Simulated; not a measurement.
The calculation used DFT PBE, scalar-relativistic, plane waves, PAW. All cells share a 420 eV cutoff and Γ-centred k meshes spaced at most about 0.3 Å⁻¹ (about 0.25 or finer for metals, 2π included). No spin polarisation.

Temperature and zero-point effects are left out.

Question: Order these relaxed structures of LiSi₃N₂ by energy, lowest first, with the energy over the lowest of them.
A.

```cif
data_structure
_symmetry_space_group_name_H-M 'R-3m:H'
_symmetry_Int_Tables_number 166
_cell_length_a 4.6992
_cell_length_b 4.6992
_cell_length_c 15.2497
_cell_angle_alpha 90.000
_cell_angle_beta 90.000
_cell_angle_gamma 120.000
_cell_volume 291.63
loop_
_atom_site_label
_atom_site_type_symbol
_atom_site_symmetry_multiplicity
_atom_site_Wyckoff_symbol
_atom_site_fract_x
_atom_site_fract_y
_atom_site_fract_z
_atom_site_occupancy
Li1 Li 3 a 0.00000 0.00000 0.00000 1
Si1 Si 9 d 0.83333 0.16667 0.16667 1
N1 N 6 c 0.66667 0.33333 0.08183 1
```

B.

```cif
data_structure
_symmetry_space_group_name_H-M 'P-6m2'
_symmetry_Int_Tables_number 187
_cell_length_a 4.4302
_cell_length_b 4.4302
_cell_length_c 4.8794
_cell_angle_alpha 90.000
_cell_angle_beta 90.000
_cell_angle_gamma 120.000
_cell_volume 82.93
loop_
_atom_site_label
_atom_site_type_symbol
_atom_site_symmetry_multiplicity
_atom_site_Wyckoff_symbol
_atom_site_fract_x
_atom_site_fract_y
_atom_site_fract_z
_atom_site_occupancy
Li1 Li 1 b 0.00000 0.00000 0.50000 1
Si1 Si 2 i 0.66667 0.33333 0.75818 1
Si2 Si 1 c 0.33333 0.66667 0.00000 1
N1 N 2 g 0.00000 0.00000 0.12339 1
```

C.

```cif
data_structure
_symmetry_space_group_name_H-M 'P-3m1'
_symmetry_Int_Tables_number 164
_cell_length_a 4.6732
_cell_length_b 4.6732
_cell_length_c 4.8247
_cell_angle_alpha 90.000
_cell_angle_beta 90.000
_cell_angle_gamma 120.000
_cell_volume 91.25
loop_
_atom_site_label
_atom_site_type_symbol
_atom_site_symmetry_multiplicity
_atom_site_Wyckoff_symbol
_atom_site_fract_x
_atom_site_fract_y
_atom_site_fract_z
_atom_site_occupancy
Li1 Li 1 a 0.00000 0.00000 0.00000 1
Si1 Si 3 f 0.50000 0.00000 0.50000 1
N1 N 2 d 0.33333 0.66667 0.77331 1
```

D.

```cif
data_structure
_symmetry_space_group_name_H-M 'Cmmm'
_symmetry_Int_Tables_number 65
_cell_length_a 5.0571
_cell_length_b 12.8873
_cell_length_c 2.6986
_cell_angle_alpha 90.000
_cell_angle_beta 90.000
_cell_angle_gamma 90.000
_cell_volume 175.87
loop_
_atom_site_label
_atom_site_type_symbol
_atom_site_symmetry_multiplicity
_atom_site_Wyckoff_symbol
_atom_site_fract_x
_atom_site_fract_y
_atom_site_fract_z
_atom_site_occupancy
Li1 Li 2 a 0.00000 0.00000 0.00000 1
Si1 Si 4 j 0.50000 0.22963 0.50000 1
Si2 Si 2 b 0.50000 0.00000 0.00000 1
N1 N 4 j 0.50000 0.09224 0.50000 1
```

Answer: D (0 meV/atom), B (542 meV/atom), A (567 meV/atom), C (610 meV/atom). Forms: D Cmmm; B P-6m2; A R-3m; C P-3m1. B holds Si–Si chains (shortest 2.36 Å) and N–N pairs (shortest 1.20 Å); A holds Si–Si nets (shortest 2.35 Å); C holds Si–Si nets (shortest 2.34 Å) (bonds between like non-metal atoms; other contacts aren't counted). All come from invented guesses. The lowest form computed isn't among them: it has space group P-4m2 (No. 115), 11.4 Å³/atom and lies 260 meV/atom below the best shown.

For metals, differences of a few meV/atom aren't resolved. No dispersion correction is applied, so the spacing and binding between layers, chains or molecules are poorly described (P-3m1), and this can change margins and order among such cells. In Cmmm, P-6m2, R-3m, P-3m1 an odd number of electrons in the primitive cell allows no gap without spin; a larger cell or a magnetic state could open one. Cells relaxed within their symmetry can be saddle points. Some candidate types were left out of the draw beforehand, so a known form may be missing.
